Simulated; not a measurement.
Notes on NaBF4

```xyz
12
Lattice="3.3311 3.0934 -0.0080 3.4161 -3.1862 -0.0075 0.0154 0.0006 -6.6683" Properties=species:S:1:pos:R:3 pbc="T T T"
Na    3.3913    0.8160   -4.9901
Na    3.3810   -1.0647   -1.7193
B     3.3970   -2.2560   -4.9673
B     3.3140    2.0491   -1.6686
F     3.4890   -1.2938   -6.1274
F     3.4195    1.2511   -2.6719
F     3.4362    1.3051   -0.6649
F     3.4583   -1.3934   -4.0404
F     1.1064    0.1896   -4.9659
F     5.6740   -0.2669   -1.6403
F     1.0707   -0.1456   -1.5863
F     5.6077    0.2189   -5.0542
```

The numbers come from plane-wave PAW DFT: r2SCAN, no spin polarisation, 500 eV, 4×4×3 Γ-centred k points, fermi-dirac occupations (width 0.0345 eV). Nothing was relaxed.

Problem. What is the formation energy?

Solution. -3.01 eV an atom against the elements' usual phases (free molecules for gases, crystals otherwise, with no correction for O₂ or N₂), so it is bound against them; other compounds may still compete. Relaxing would lower it.

Problem. Where is the largest force?

Solution. The largest is on F7: 8.04 eV/Å, components (-0.32, -4.01, 6.96). It makes 170° with the line to a nearest neighbour, B4 at 1.26 Å, pointing away from it.

Problem. What does the stress say?

Solution. The pressure is 14.3 GPa (compression positive), so with the atoms held at these fractions the cell would first expand; the forces are large, so a full relaxation may end otherwise. The principal stresses 9.2, 12.0, 21.7 GPa differ, so its shape would change too.

Problem. What is the character of the valence top and the conduction bottom?

Solution. Within 0.7 eV of the edges, the states project mainly on F p (99 %) below the gap and on Na s (73 %) and F s (15 %) above it.

Problem. Metal or insulator? Give the gap.

Solution. The gap on the k mesh is 8.42 eV; the mesh may miss the band edges, so the true gap of this level can be smaller.

Origin: a strained cell with displaced atoms, so it need not be a known compound. Caveats: an odd or shifted mesh can miss the band edges, so this level's true gap may be smaller; atoms or cell far from equilibrium.

Cost: the run behind this (12 atoms in its input) took 55 s (wall time) on 2 threads (processor not recorded). The program was a development build.
